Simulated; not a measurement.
Level of theory: DFT PBE, scalar-relativistic, plane waves, PAW. Cutoff 420 eV, Γ-centred meshes of about 0.25 Å⁻¹ or finer for metals and 0.3 Å⁻¹ for insulators (2π included), Gaussian smearing. No spin polarisation.

These are static total energies at zero pressure.

Two forms of Ca3As2 were relaxed alike.

A.

```xyz
10
Lattice="3.7477 2.1637 6.4556 -3.7477 2.1637 6.4556 0.0000 -4.3275 6.4556" Properties=species:S:1:pos:R:3 pbc="T T T"
Ca   -2.6589    0.2778   11.2972
Ca    1.0888   -2.4416   11.2972
Ca    1.5701    2.1637   11.2972
Ca   -1.0888    2.4416    8.0694
Ca    2.6589   -0.2778    8.0694
Ca   -1.5701   -2.1637    8.0694
As    0.0000    0.0000    6.9107
As    0.0000    0.0000    2.7726
As    0.0000    0.0000   12.4560
As    0.0000    0.0000   16.5940
```

B.

```xyz
10
Lattice="8.1338 0.0000 0.0000 0.0000 8.1338 0.0000 0.0000 0.0000 4.0063" Properties=species:S:1:pos:R:3 pbc="T T T"
Ca    5.1913    7.0095    2.0032
Ca    7.0095    2.9426    2.0032
Ca    2.9426    1.1243    2.0032
Ca    1.1243    5.1913    2.0032
Ca    4.0669    4.0669    0.0000
Ca    0.0000    0.0000    0.0000
As    5.4419    1.3749    0.0000
As    6.7589    5.4419    0.0000
As    1.3749    2.6920    0.0000
As    2.6920    6.7589    0.0000
```

**Question.** Which is lower in energy, and by how much?

**Answer.** A is lower, by 110 meV/atom. A has the anti-corundum type, space group R-3c (No. 167), 31.4 Å³/atom and a gap of 1.21 eV on its mesh; B has space group P4/mbm (No. 127), 26.5 Å³/atom and no gap. Counting As atoms around Ca (those within 1.25 times the shortest such distance or 1.15 times the sum of covalent radii; a slash parts the counts of unlike sites), A has Ca 4 and B has Ca 4/6. The lower one is the more open, so pressure narrows the difference. Both come from trial cells of a structure search, whose lowest cell (anti-La2O3 (A sesquioxide) type, P-3m1, 28.7 Å³/atom) lies 23 meV/atom below the lower of the two.

Kohn–Sham gaps at this level usually fall short of measured ones. The zero gap of P4/mbm may come from the functional, which often closes small gaps, or the cell may be a true semimetal. With atoms moved at random, A came back. B had no clear such test and can be a saddle point. Some types were kept out of the candidates beforehand, so the set may lack a known form.

Time and hardware: 3 of the runs behind this (PBE cell relaxation; inputs of 5 to 10 atoms) needed 7.7 to 12 min of wall time each, on one thread of Intel Xeon at 2.5 GHz (Skylake/Cascade Lake). Launch command: `dft run input.yaml --threads 1 --pin off --max-ram 2560MiB --backend cpu --events-out ev --progress --plain --runs-dir out`. The hosts were shared, so the times are rough. The program was a development build.
